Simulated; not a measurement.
**H5PbCI3N2: single point with the program**

System: H₅PbCI₃N₂ (parent space group No. 25, strained and rattled), 12 atoms in the cell.

Input (lattice in Å, positions in fractions of it)
```yaml
crystal:
  lattice:
    - [-0.090334, 0.003554, 6.052677]
    - [6.258447, -0.038845, -0.092269]
    - [-0.038932, 6.498372, 0.003639]
  atoms:
    - { symbol: H, position: [0.630641, 0.312325, 0.430338] }
    - { symbol: H, position: [0.635301, 0.306473, 0.022446] }
    - { symbol: H, position: [0.062472, 0.301502, 0.21555] }
    - { symbol: H, position: [0.888822, 0.311218, 0.906715] }
    - { symbol: H, position: [0.884023, 0.297296, 0.536474] }
    - { symbol: Pb, position: [0.335953, 0.803675, 0.72257] }
    - { symbol: C, position: [0.89845, 0.310212, 0.228918] }
    - { symbol: I, position: [0.349729, 0.80868, 0.220689] }
    - { symbol: I, position: [0.828402, 0.801975, 0.713399] }
    - { symbol: I, position: [0.288095, 0.299916, 0.717146] }
    - { symbol: "N", position: [0.791264, 0.306337, 0.046183] }
    - { symbol: "N", position: [0.80053, 0.308584, 0.400153] }
kpoints:
  mp_grid: { grid: [2, 2, 2] }
hamiltonian:
  xc: r2scan
  pseudopotentials:
    kind: all_electron
    relativity: scalar
    datasets: crystal
    dataset_attempts: all
    nuclear_model: point
scf:
  occupations: { method: fermi_dirac, width: 0.15 }
  convergence: { dr2_threshold: "1e-9 eV" }
  max_iter: 300
output:
  forces: true
  stress: true
```

The calculation used r²SCAN, plane waves, all-electron PAW datasets generated for the crystal, point nucleus.

Output, in brief

```json
{"Plane-wave cutoff used": "980 eV", "Pressure": "3.26 GPa", "Largest force": "5.837 eV/Å on C7", "Smearing term TS": "0.5 meV/atom", "Valence electrons": "84", "Irreducible k-points": "8", "CPU time": "about 9 core-minutes on a shared host"}
```

```csv
atom,Fx (eV/Å),Fy (eV/Å),Fz (eV/Å)
H1,-0.022,-0.906,1.070
H2,0.096,0.112,-2.845
H3,-0.092,0.115,3.754
H4,-0.068,2.326,-1.074
H5,0.096,-0.757,0.293
Pb6,-0.042,0.143,0.083
C7,-0.227,-4.084,-4.164
I8,0.009,0.003,0.028
I9,-0.006,-0.099,0.010
I10,0.078,-0.027,-0.088
N11,0.180,-0.492,5.037
N12,-0.001,3.663,-2.104
```

Stress tensor in GPa, compression positive:
```
 2.53  0.11 -0.14
 0.11 -0.14 -0.23
-0.14 -0.23  7.38
```

The stress includes the program's correction for the finite plane-wave basis.

The k-mesh is modest, so these values aren't fully converged in k. Spin–orbit coupling is left out, which matters for 6p elements such as Tl, Pb and Bi.
